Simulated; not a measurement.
Relaxing ytterbium (omega (AlB2-type))

The calculation used DFT, RPBE, plane waves (420 eV) with PAW, scalar-relativistic. The PAW files were generated under PBE, with cores re-solved for the functional.

k-point mesh 6×6×8, Fermi-Dirac smearing 0.1 eV, no spin polarisation. Cell and atoms relax.

Starting structure:

```
CELL_PARAMETERS angstrom
6.15595 0.00000 0.00000
-3.07797 5.33121 0.00000
0.00000 0.00000 3.77360
ATOMIC_POSITIONS crystal
Yb 0.00000 0.00000 0.00000
Yb 0.33333 0.66667 0.50000
Yb 0.66667 0.33333 0.50000
```

Task: The pressure at the start is -0.7 GPa. By how much does the volume change?

Result: From 41.28 to 38.84 Å³ per atom, -5.9 %. The final cell has a = 6.079 Å, c = 3.641 Å (c/a = 0.599).

Task: How much energy does the relaxation gain?

Result: 7.6 meV per atom.

Path of the relaxation (the plane waves are chosen anew near the end, which can shift the energy a little):

```tsv
step	E − E(final) (meV/atom)	V (Å³/atom)	P (GPa)	max force (eV/Å)
0	7.58	41.281	-0.74	0.000
1	2.86	40.388	-0.50	0.000
2	-0.56	38.688	0.05	0.000
3	-0.56	38.838	0.00	0.000
4	0.00	38.838	-0.02	0.000
```

The RPBE relaxation behind this (3 atoms in its input) needed 41 s of wall time on 2 threads of Arm Neoverse V1. The host was shared with other jobs. The program was a development build.
